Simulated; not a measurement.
Ga₂S: start and end of a relaxation

The cell of Ga₂S is invented: random cell by space group and Wyckoff sites (P2/c, No. 13). Lengths were set from tabulated atomic sizes, so they are only a guess.

start.cif

```cif
data_structure
_symmetry_space_group_name_H-M 'P 1'
_symmetry_Int_Tables_number 1
_cell_length_a 5.6191
_cell_length_b 4.0912
_cell_length_c 7.2750
_cell_angle_alpha 90.000
_cell_angle_beta 119.023
_cell_angle_gamma 90.000
_cell_volume 146.24
loop_
_atom_site_label
_atom_site_type_symbol
_atom_site_fract_x
_atom_site_fract_y
_atom_site_fract_z
_atom_site_occupancy
Ga1 Ga 0.70833 0.76451 0.58199 1
Ga2 Ga 0.29167 0.76451 0.91801 1
Ga3 Ga 0.29167 0.23549 0.41801 1
Ga4 Ga 0.70833 0.23549 0.08199 1
S1 S 0.50000 0.28829 0.25000 1
S2 S 0.50000 0.71171 0.75000 1
```

Theory: DFT PBE, scalar-relativistic, plane waves, PAW. Cutoff 420 eV, Gaussian smearing, Γ-centred meshes. Cell and atoms relax first on a coarse mesh, the cell is then made exact in the group found at 0.06 to 0.08 Å, and last on a converged mesh; the steps can't lower the symmetry of their start. No spin polarisation.

end.cif

```cif
data_structure
_symmetry_space_group_name_H-M 'P 1'
_symmetry_Int_Tables_number 1
_cell_length_a 5.4828
_cell_length_b 5.4828
_cell_length_c 4.8769
_cell_angle_alpha 90.000
_cell_angle_beta 90.000
_cell_angle_gamma 102.622
_cell_volume 143.06
loop_
_atom_site_label
_atom_site_type_symbol
_atom_site_fract_x
_atom_site_fract_y
_atom_site_fract_z
_atom_site_occupancy
Ga1 Ga 0.60328 0.39672 0.68584 1
Ga2 Ga 0.89672 0.10328 0.68584 1
Ga3 Ga 0.39672 0.60328 0.31416 1
Ga4 Ga 0.10328 0.89672 0.31416 1
S1 S 0.25000 0.25000 0.00000 1
S2 S 0.75000 0.75000 0.00000 1
```

The symmetry goes from P2/c (No. 13) to Cmme (No. 67). The volume per atom shrinks by 2.2 %, from 24.4 to 23.8 Å³. The shortest distance goes from 2.07 Å (Ga–S) to 2.46 Å (Ga–S). The end is written in a standard setting, so origin, axes and order of atoms can differ from the start's.

```yaml
Volume_per_atom: 23.84 Å³
Density: 3.98 g/cm³
Formation_energy: −0.33 eV/atom
Gap_on_the_6×6×8_mesh_of_the_6-atom_cell: 0 eV (a metal)
```

Formation energies are uncorrected and refer to the elements' standard structures at the same level. A negative formation energy is needed for stability but isn't enough: competing phases decide.

The last run used Gaussian smearing of 0.10 eV. The reference form of S is held partly by dispersion forces, which this level lacks. A later test with randomly moved atoms came back to the same energy, though modes that don't fit the test's cell weren't probed.

Time and hardware: of two of the runs behind this (PBE cell relaxation; inputs of 6 atoms), the shorter needed 25 s of wall time and the longer 68 s, on one thread of Intel Xeon 6975P-C (Granite Rapids). Launch command: `dft run input.yaml --threads 1 --pin off --max-ram 2560MiB --backend cpu --events-out ev --progress --plain --runs-dir out`. The hosts were shared, and the program was a development build.
